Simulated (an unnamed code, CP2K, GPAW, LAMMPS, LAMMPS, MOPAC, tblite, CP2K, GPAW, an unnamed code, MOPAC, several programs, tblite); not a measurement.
# Zn2TeS: cheap methods against density-functional theory

Zn2TeS is computed with 12 methods, from the cheapest up to r2SCAN.

Method: no spin polarisation, static lattice; gaps from single points on the cell relaxed beforehand with r²SCAN, in LAMMPS, MOPAC, tblite, CP2K, GPAW, the unnamed code (versions at each run).

1 further run of the same task is left out (set aside as unsound or not needed).

**1. The structure to begin with**

It takes space group P3m1 (No. 156, trigonal). The conventional cell has a = 4.070 Å, b = 4.070 Å, c = 6.685 Å, α = 90.00°, β = 90.00°, γ = 120.00°. S (site symmetry 3m) has 4 Zn at 2.33 to 2.44 Å as nearest neighbours. Te (site symmetry 3m) is surrounded by 4 Zn at 2.58 to 2.64 Å. Zn (site symmetry 3m) has 1 S at 2.33 Å and 3 Te at 2.58 Å as nearest neighbours. Around Zn (site symmetry 3m) lie 3 S at 2.44 Å and 1 Te at 2.64 Å.

Coordinates:

```cif
data_structure
_symmetry_space_group_name_H-M 'P 1'
_symmetry_Int_Tables_number 1
_cell_length_a 4.0696
_cell_length_b 4.0696
_cell_length_c 6.6852
_cell_angle_alpha 90.000
_cell_angle_beta 90.000
_cell_angle_gamma 120.000
_cell_volume 95.89
loop_
_atom_site_label
_atom_site_type_symbol
_atom_site_fract_x
_atom_site_fract_y
_atom_site_fract_z
_atom_site_occupancy
S1 S 0.66667 0.33333 0.00130 1
Te1 Te 0.33333 0.66667 0.49556 1
Zn1 Zn 0.66667 0.33333 0.65319 1
Zn2 Zn 0.33333 0.66667 0.09996 1
```

The structure type (ordered alloy on wurtzite lattice) is imposed and need not be the compound's stable one.

**2. PM6 (semi-empirical, MOPAC 23.2.5)**

The gap of PM6 and PM7 is a difference of Hartree-Fock-like orbital energies, with no screening; it often comes out too large, and it hangs on the parameters.

The input, run.mop:

```
PM6 1SCF GRADIENTS AUX(PRECISION=6) THREADS=1
crystal as a cluster of 3x3x2 conventional cells

S 2.034813 1 1.174800 1 0.008670 1
Te -0.000000 1 2.349600 1 3.312914 1
Zn 2.034813 1 1.174800 1 4.366700 1
Zn -0.000000 1 2.349600 1 0.668242 1
S 2.034813 1 1.174800 1 6.693891 1
Te -0.000000 1 2.349600 1 9.998134 1
Zn 2.034813 1 1.174800 1 11.051921 1
Zn -0.000000 1 2.349600 1 7.353462 1
S -0.000000 1 4.699199 1 0.008670 1
Te -2.034813 1 5.873999 1 3.312914 1
Zn -0.000000 1 4.699199 1 4.366700 1
Zn -2.034813 1 5.873999 1 0.668242 1
S -0.000000 1 4.699199 1 6.693891 1
Te -2.034813 1 5.873999 1 9.998134 1
Zn -0.000000 1 4.699199 1 11.051921 1
Zn -2.034813 1 5.873999 1 7.353462 1
S -2.034813 1 8.223598 1 0.008670 1
Te -4.069626 1 9.398398 1 3.312914 1
Zn -2.034813 1 8.223598 1 4.366700 1
Zn -4.069626 1 9.398398 1 0.668242 1
S -2.034813 1 8.223598 1 6.693891 1
Te -4.069626 1 9.398398 1 9.998134 1
Zn -2.034813 1 8.223598 1 11.051921 1
Zn -4.069626 1 9.398398 1 7.353462 1
S 6.104439 1 1.174800 1 0.008670 1
Te 4.069626 1 2.349600 1 3.312914 1
Zn 6.104439 1 1.174800 1 4.366700 1
Zn 4.069626 1 2.349600 1 0.668242 1
S 6.104439 1 1.174800 1 6.693891 1
Te 4.069626 1 2.349600 1 9.998134 1
Zn 6.104439 1 1.174800 1 11.051921 1
Zn 4.069626 1 2.349600 1 7.353462 1
S 4.069626 1 4.699199 1 0.008670 1
Te 2.034813 1 5.873999 1 3.312914 1
Zn 4.069626 1 4.699199 1 4.366700 1
Zn 2.034813 1 5.873999 1 0.668242 1
S 4.069626 1 4.699199 1 6.693891 1
Te 2.034813 1 5.873999 1 9.998134 1
Zn 4.069626 1 4.699199 1 11.051921 1
Zn 2.034813 1 5.873999 1 7.353462 1
S 2.034813 1 8.223598 1 0.008670 1
Te -0.000000 1 9.398398 1 3.312914 1
Zn 2.034813 1 8.223598 1 4.366700 1
Zn -0.000000 1 9.398398 1 0.668242 1
S 2.034813 1 8.223598 1 6.693891 1
Te -0.000000 1 9.398398 1 9.998134 1
Zn 2.034813 1 8.223598 1 11.051921 1
Zn -0.000000 1 9.398398 1 7.353462 1
S 10.174064 1 1.174800 1 0.008670 1
Te 8.139252 1 2.349600 1 3.312914 1
Zn 10.174064 1 1.174800 1 4.366700 1
Zn 8.139252 1 2.349600 1 0.668242 1
S 10.174064 1 1.174800 1 6.693891 1
Te 8.139252 1 2.349600 1 9.998134 1
Zn 10.174064 1 1.174800 1 11.051921 1
Zn 8.139252 1 2.349600 1 7.353462 1
S 8.139252 1 4.699199 1 0.008670 1
Te 6.104439 1 5.873999 1 3.312914 1
Zn 8.139252 1 4.699199 1 4.366700 1
Zn 6.104439 1 5.873999 1 0.668242 1
S 8.139252 1 4.699199 1 6.693891 1
Te 6.104439 1 5.873999 1 9.998134 1
Zn 8.139252 1 4.699199 1 11.051921 1
Zn 6.104439 1 5.873999 1 7.353462 1
S 6.104439 1 8.223598 1 0.008670 1
Te 4.069626 1 9.398398 1 3.312914 1
Zn 6.104439 1 8.223598 1 4.366700 1
Zn 4.069626 1 9.398398 1 0.668242 1
S 6.104439 1 8.223598 1 6.693891 1
Te 4.069626 1 9.398398 1 9.998134 1
Zn 6.104439 1 8.223598 1 11.051921 1
Zn 4.069626 1 9.398398 1 7.353462 1
Tv 12.208877 1 0.000000 1 0.000000 1
Tv -6.104439 1 10.573198 1 0.000000 1
Tv 0.000000 1 0.000000 1 13.370441 1
```

Launch:

```console
mopac run.mop
```

The program printed, cut to the lines that bear on the results:

```text
[...]
           Empirical Formula: S18 Te18 Zn36  =    72 atoms
[...]
     SCF FIELD WAS ACHIEVED
[...]
                                                       MOPAC v23.2.5 Linux
          FINAL HEAT OF FORMATION =        845.91198 KCAL/MOL =    3539.29574 KJ/MOL
          H.o.F. per unit cell    =         46.99511 KCAL, for 18 unit cells, unit cell = S1 Te1 Zn2
          GRADIENT NORM           =        665.67724          =       78.45082 PER ATOM
          IONIZATION POTENTIAL    =          6.887563 EV
          HOMO LUMO ENERGIES (EV) =         -6.888 -4.882
          NO. OF FILLED LEVELS    =        144
          MOLECULAR WEIGHT        =       5227.5600         POINT GROUP:  Cs
          VOLUME OF UNIT CELL     =       1725.948 CUBIC ANGSTROMS
          DENSITY                 =          5.029 GRAMS/CC
                              A   =         12.209 ANGSTROMS
                              B   =         12.209 ANGSTROMS
                              C   =         13.370 ANGSTROMS
[...]
                             CARTESIAN COORDINATES
   1    S        2.034813000     1.174800000     0.008670000
   2   Te       -0.000000000     2.349600000     3.312914000
   3   Zn        2.034813000     1.174800000     4.366700000
   4   Zn       -0.000000000     2.349600000     0.668242000
   5    S        2.034813000     1.174800000     6.693891000
   6   Te       -0.000000000     2.349600000     9.998134000
   7   Zn        2.034813000     1.174800000    11.051921000
   8   Zn       -0.000000000     2.349600000     7.353462000
   9    S       -0.000000000     4.699199000     0.008670000
  10   Te       -2.034813000     5.873999000     3.312914000
  11   Zn       -0.000000000     4.699199000     4.366700000
  12   Zn       -2.034813000     5.873999000     0.668242000
  13    S       -0.000000000     4.699199000     6.693891000
[...]
              NET ATOMIC CHARGES AND DIPOLE CONTRIBUTIONS
  ATOM NO.   TYPE          CHARGE      No. of ELECS.   s-Pop       p-Pop       d-Pop
    1          S          -0.595267        6.5953     1.87632     4.67364     0.04530
    2         Te          -0.139705        6.1397     1.78569     4.35401
    3         Zn           0.274897        1.7251     0.87925     0.84585
    4         Zn           0.465975        1.5340     0.96640     0.56763
    5          S          -0.594750        6.5948     1.87645     4.67276     0.04554
    6         Te          -0.152649        6.1526     1.78514     4.36751
    7         Zn           0.274780        1.7252     0.87840     0.84682
    8         Zn           0.466460        1.5335     0.96640     0.56714
    9          S          -0.595059        6.5951     1.87633     4.67342     0.04531
   10         Te          -0.139300        6.1393     1.78572     4.35358
   11         Zn           0.274842        1.7252     0.87929     0.84587
   12         Zn           0.466005        1.5340     0.96637     0.56763
[...]
 * JOB ENDED NORMALLY *
[...]
```

Gap 2.01 eV. The 72 atoms of the cluster fold only a few k-points onto the zone centre, so gap and energy may not be converged in the cluster's size.

**3. GFN2-xTB (tight binding, tblite 0.8.0)**

The input, run.py:

```python
import json
from ase import Atoms
from ase.build import make_supercell
from ase.units import Bohr, GPa, Hartree
from tblite.interface import Calculator

atoms = Atoms(['S', 'Te', 'Zn', 'Zn'],
              cell=[[4.069626, 0.0, -0.0], [-2.034813, 3.524399, 0.0], [-0.0, -0.0, 6.685221]],
              scaled_positions=[[0.666667, 0.333333, 0.001297], [0.333333, 0.666667, 0.495558], [0.666667, 0.333333, 0.653187], [0.333333, 0.666667, 0.099958]],
              pbc=True)
cluster = make_supercell(atoms, [[3, 0, 0], [0, 3, 0], [0, 0, 2]])
calc = Calculator('GFN2-xTB', cluster.numbers, cluster.positions / Bohr, lattice=cluster.cell[:] / Bohr, periodic=cluster.pbc)
calc.set('temperature', 0.02 / Hartree)
calc.set('max-iter', 150)
res = calc.singlepoint()
levels = res.get('orbital-energies') * Hartree
nv = round(res.get('orbital-occupations').sum() / 2)
cells = len(cluster) // len(atoms)
out = {'energy_per_cell': res.get('energy') * Hartree / cells, 'homo': levels[nv - 1], 'lumo': levels[nv],
       'stress': (-res.get('virial') * Hartree / cluster.get_volume() / GPa).tolist(), 'charges': res.get('charges')[:len(atoms)].tolist(), 'electrons': 2 * nv / cells}
json.dump(out, open('results.json', 'w'))
for key, value in out.items():
    print(key, value)
```

Launch:

```console
python run.py
```

The program printed:

```text
------------------------------------------------------------
  cycle        total energy    energy error   density error
------------------------------------------------------------
      1     -119.7019828346  -1.2004784E+02   4.3403368E-01
      2     -103.0380105929   1.6663972E+01   4.2751523E-01
      3     -125.3204801256  -2.2282470E+01   2.9042195E-01
      4     -137.2590551077  -1.1938575E+01   2.0280926E-01
      5     -137.2992728410  -4.0217733E-02   1.2606670E-01
      6     -137.7531831189  -4.5391028E-01   4.6150836E-02
      7     -137.7868503296  -3.3667211E-02   4.1737764E-02
      8     -137.8054044550  -1.8554125E-02   1.0896786E-02
      9     -137.8058549734  -4.5051835E-04   1.0818438E-02
     10     -137.6826520904   1.2320288E-01   3.3151500E-02
     11     -137.6624692924   2.0182798E-02   3.4801945E-02
     12     -137.6836893681  -2.1220076E-02   3.2372370E-02
     13     -137.7893892364  -1.0569987E-01   1.1808551E-02
     14     -137.8065384191  -1.7149183E-02   2.0544952E-03
     15     -137.8065727839  -3.4364845E-05   1.8274934E-03
     16     -137.8069617084  -3.8892448E-04   2.1033224E-04
     17     -137.8069592099   2.4985449E-06   2.4019737E-04
     18     -137.8069601025  -8.9266487E-07   2.1886955E-04
     19     -137.8069638457  -3.7431901E-06   9.4842549E-05
     20     -137.8069638356   1.0144873E-08   9.5293579E-05
     21     -137.8069644687  -6.3307465E-07   4.9327702E-05
     22     -137.8069648020  -3.3329317E-07   2.6950078E-05
     23     -137.8069648359  -3.3926966E-08   2.0179961E-05
     24     -137.8069648391  -3.2518415E-09   9.9293184E-06
------------------------------------------------------------

energy_per_cell -208.32880650467655
homo -9.170658849760457
lumo -8.522309482915098
stress [[7.042865004700955, 5.736564629535026e-05, -1.742856178305264e-05], [5.736564629492286e-05, 7.042940837737075, 1.1303879273091877e-05], [-1.7428561782993856e-05, 1.1303879273000077e-05, 4.546108062593622]]
charges [-0.2986920388679668, -0.04127144693520954, 0.13145772393859056, 0.2085116807299372]
electrons 16.0
```

Gap 0.65 eV; pressure 6.2 GPa. The 72 atoms of the cluster fold only a few k-points onto the zone centre, so gap and energy may not be converged in the cluster's size.

Further single points at scaled volumes (the reference cell, shape and fractional coordinates held; logs not shown):

| volume (Å³/atom) | energy (meV/atom, from the lowest) |
| --- | --- |
| 21.09 | 252.1 |
| 22.53 | 128.7 |
| 23.97 | 53.4 |
| 25.41 | 13.5 |
| 26.85 | 0.0 |

The lowest point lies at the end of the range, so no fit is made.

**4. PBE/DZVP (small basis, CP2K 2026.2)**

A small atomic basis brings errors of its own in gap and pressure, and the grid adds noise to the pressure.

The input, run.inp:

```
&GLOBAL
 PROJECT run
 RUN_TYPE ENERGY_FORCE
 PRINT_LEVEL LOW
&END GLOBAL
&FORCE_EVAL
 METHOD QS
 STRESS_TENSOR ANALYTICAL
 &DFT
  BASIS_SET_FILE_NAME BASIS_MOLOPT
  POTENTIAL_FILE_NAME GTH_POTENTIALS
  &QS
   EXTRAPOLATION USE_GUESS
  &END QS
  &MGRID
   CUTOFF 500
   REL_CUTOFF 50
  &END MGRID
  &XC
   &XC_FUNCTIONAL PBE
   &END XC_FUNCTIONAL
  &END XC
  &KPOINTS
   SCHEME MONKHORST-PACK 5 5 5
   SYMMETRY F
   FULL_GRID F
  &END KPOINTS
  &SCF
   ADDED_MOS 10
   EPS_SCF 1e-6
   MAX_SCF 80
   &DIAGONALIZATION
   &END DIAGONALIZATION
   &MIXING
    METHOD BROYDEN_MIXING
    ALPHA 0.3
   &END MIXING
   &SMEAR
    METHOD FERMI_DIRAC
    ELECTRONIC_TEMPERATURE [K] 232
   &END SMEAR
   &PRINT
    &ITERATION_INFO
    &END ITERATION_INFO
   &END PRINT
  &END SCF
  &PRINT
   &BAND_STRUCTURE
    FILE_NAME bands.bs
    ADDED_MOS 6
    &KPOINT_SET
     UNITS B_VECTOR
     SPECIAL_POINT 0.00000000 0.00000000 0.00000000
     NPOINTS 0
    &END KPOINT_SET
    &KPOINT_SET
     UNITS B_VECTOR
     SPECIAL_POINT 0.50000000 0.00000000 0.00000000
     NPOINTS 0
    &END KPOINT_SET
    &KPOINT_SET
     UNITS B_VECTOR
     SPECIAL_POINT 0.33333333 0.33333333 0.00000000
     NPOINTS 0
    &END KPOINT_SET
    &KPOINT_SET
     UNITS B_VECTOR
     SPECIAL_POINT 0.00000000 0.00000000 0.50000000
     NPOINTS 0
    &END KPOINT_SET
    &KPOINT_SET
     UNITS B_VECTOR
     SPECIAL_POINT 0.50000000 0.00000000 0.50000000
     NPOINTS 0
    &END KPOINT_SET
    &KPOINT_SET
     UNITS B_VECTOR
     SPECIAL_POINT 0.33333333 0.33333333 0.50000000
     NPOINTS 0
    &END KPOINT_SET
    &KPOINT_SET
     UNITS B_VECTOR
     SPECIAL_POINT 0.25000000 0.00000000 0.00000000
     NPOINTS 0
    &END KPOINT_SET
    &KPOINT_SET
     UNITS B_VECTOR
     SPECIAL_POINT 0.00000000 0.25000000 0.00000000
     NPOINTS 0
    &END KPOINT_SET
    &KPOINT_SET
     UNITS B_VECTOR
     SPECIAL_POINT 0.00000000 0.00000000 0.25000000
     NPOINTS 0
    &END KPOINT_SET
    &KPOINT_SET
     UNITS B_VECTOR
     SPECIAL_POINT 0.25000000 0.25000000 0.00000000
     NPOINTS 0
    &END KPOINT_SET
    &KPOINT_SET
     UNITS B_VECTOR
     SPECIAL_POINT 0.25000000 0.00000000 0.25000000
     NPOINTS 0
    &END KPOINT_SET
    &KPOINT_SET
     UNITS B_VECTOR
     SPECIAL_POINT 0.00000000 0.25000000 0.25000000
     NPOINTS 0
    &END KPOINT_SET
    &KPOINT_SET
     UNITS B_VECTOR
     SPECIAL_POINT 0.25000000 0.25000000 0.25000000
     NPOINTS 0
    &END KPOINT_SET
   &END BAND_STRUCTURE
  &END PRINT
 &END DFT
 &SUBSYS
  &CELL
   A 4.06962576 0.00000000 0.00000000
   B -2.03481288 3.52439929 0.00000000
   C -0.00000000 -0.00000000 6.68522070
  &END CELL
  &COORD
   SCALED
   S 0.66666667 0.33333333 0.00129691
   Te 0.33333333 0.66666667 0.49555788
   Zn 0.66666667 0.33333333 0.65318714
   Zn 0.33333333 0.66666667 0.09995808
  &END COORD
  &KIND S
   BASIS_SET DZVP-MOLOPT-SR-GTH
   POTENTIAL GTH-PBE
  &END KIND
  &KIND Te
   BASIS_SET DZVP-MOLOPT-SR-GTH
   POTENTIAL GTH-PBE
  &END KIND
  &KIND Zn
   BASIS_SET DZVP-MOLOPT-SR-GTH
   POTENTIAL GTH-PBE
  &END KIND
 &END SUBSYS
 &PRINT
  &STRESS_TENSOR
  &END STRESS_TENSOR
  &FORCES
  &END FORCES
 &END PRINT
&END FORCE_EVAL
```

Launch:

```console
cp2k.psmp -i run.inp
```

The program printed, cut to the lines that bear on the results:

```text
[...]
 CP2K| version string:                                       CP2K version 2026.2
[...]
                             - Atoms:                                          4
[...]
                             - Spherical basis functions:                     76
[...]
 Number of electrons:                                                         36
[...]
     1 NoMix/Diag. 0.30E+00     1.59155543      -139.6902253513 -1.40E+02
[...]
    14 Broy./Diag. 0.30E+00     0.00000043      -139.5085897715  5.99E-06
  *** SCF run converged in    14 steps ***
[...]
  Overlap energy of the core charge distribution:               0.00000001252096
  Self energy of the core charge distribution:               -201.14172883968934
  Core Hamiltonian energy:                                     59.95993597554845
  Hartree energy:                                              23.79152699182901
  Exchange-correlation energy:                                -22.11832368062045
  Electronic entropic energy:                                  -0.00000023111033
  Fermi energy:                                                 0.14895801596230
  Total energy:                                              -139.50858977153084
  Total energy (extrapolated to T->0):                       -139.50858965597567
[...]
 ENERGY| Total FORCE_EVAL ( QS ) energy [hartree]           -139.508589541788979
 FORCES| Atomic forces [hartree/bohr]
 FORCES|   Atom     x               y               z               |f|
 FORCES|      1  4.16819089E-07 -2.42682391E-07  1.22374432E-03   1.22374442E-03
 FORCES|      2 -2.86270513E-07  1.56383349E-07 -1.68383361E-03   1.68383365E-03
 FORCES|      3  1.82022409E-07 -9.32437529E-08 -5.84239481E-04   5.84239516E-04
 FORCES|      4 -3.07883028E-07  1.76841205E-07 -7.63230021E-04   7.63230104E-04
 FORCES| Sum     4.68795741E-09 -2.70159089E-09 -1.80755879E-03
 FORCES| Total atomic force                                       1.80755879E-03
[...]
```

Gap 0.29 eV; pressure 2.5 GPa.

Further single points at scaled volumes (the reference cell, shape and fractional coordinates held; logs not shown):

| volume (Å³/atom) | energy (meV/atom, from the lowest) |
| --- | --- |
| 21.09 | 140.0 |
| 22.53 | 50.0 |
| 23.97 | 6.9 |
| 25.41 | 0.0 |
| 26.85 | 19.4 |

A third-order Birch-Murnaghan fit gives V₀ = 25.02 Å³ an atom and B₀ = 56 GPa, with shape and fractional coordinates held.

**5. PBE/single-zeta (small basis, GPAW 26.7.0)**

The input, run.py:

```python
import json
from ase import Atoms
from gpaw import GPAW, PW, FermiDirac

atoms = Atoms(['S', 'Te', 'Zn', 'Zn'],
              cell=[[4.069626, 0.0, -0.0], [-2.034813, 3.524399, 0.0], [-0.0, -0.0, 6.685221]],
              scaled_positions=[[0.666667, 0.333333, 0.001297], [0.333333, 0.666667, 0.495558], [0.666667, 0.333333, 0.653187], [0.333333, 0.666667, 0.099958]],
              pbc=True)
calc = GPAW(mode='lcao', basis='sz(dzp)', h=0.2, xc='PBE', kpts={'size': (6, 6, 4), 'gamma': True},
            occupations=FermiDirac(0.02), maxiter=100, legacy_gpaw=True, txt='gpaw.txt')
atoms.calc = calc
res = {'energy': atoms.get_potential_energy(force_consistent=True)}
res['electrons'] = calc.get_number_of_electrons()
res['k'] = calc.get_ibz_k_points().tolist()
res['levels'] = [calc.get_eigenvalues(kpt=i).tolist() for i in range(len(res['k']))]
points = [[0.0, 0.0, 0.0], [0.5, 0.0, 0.0], [0.333333, 0.333333, 0.0], [0.0, 0.0, 0.5], [0.5, 0.0, 0.5], [0.333333, 0.333333, 0.5]]
bands = calc.fixed_density(kpts=points, symmetry='off', txt='bands.txt')
res['points'] = [bands.get_eigenvalues(kpt=i).tolist() for i in range(len(points))]
json.dump(res, open('results.json', 'w'))
print('free energy (eV):', round(res['energy'], 5))
```

Launch:

```console
python run.py
```

The program printed, cut to the lines that bear on the results:

```text
[...]
    cutoffs:
[...]
  Total Charge: 0.000000
[...]
Number of atoms: 4
[...]
Number of bands in calculation: 26
Number of valence electrons: 36
[...]
iter:   1    -8.951992        c
[...]
iter:   8    -8.824905c       c -4.76c
Converged after 8 iterations.
Dipole moment: (-1.255370, 1.460556, -8.360568) |e|*Ang
Energy contributions relative to reference atoms: (reference = -293370.956637)
Kinetic:        +56.733211
Potential:      -47.566071
External:        +0.000000
XC:             -18.328135
Entropy (-ST):   -0.000000
Local:           +0.336090
SIC:             +0.000000
--------------------------
Free energy:     -8.824905
Extrapolated:    -8.824905
[...]
 Kpt  Band  Eigenvalues  Occupancy
  0    16      4.57887    1.99996
  0    17      4.57904    1.99996
  0    18      5.00108    0.00008
  0    19      7.36330    0.00000
  1    16      4.50496    2.00000
  1    17      4.50526    2.00000
  1    18      5.79537    0.00000
  1    19      7.68480    0.00000
Fermi level: 4.79744
Gap: 0.422 eV
Transition (v -> c):
  (s=0, k=0, n=17, [0.00, 0.00, 0.00]) -> (s=0, k=0, n=18, [0.00, 0.00, 0.00])
No difference between direct/indirect transitions
free energy (eV): -8.82491
```

Wall time 39 s (1 thread of Arm Neoverse V2, shared host); peak memory 0.19 GiB.

Gap 0.42 eV.

(Continued in part 2 of 2.)
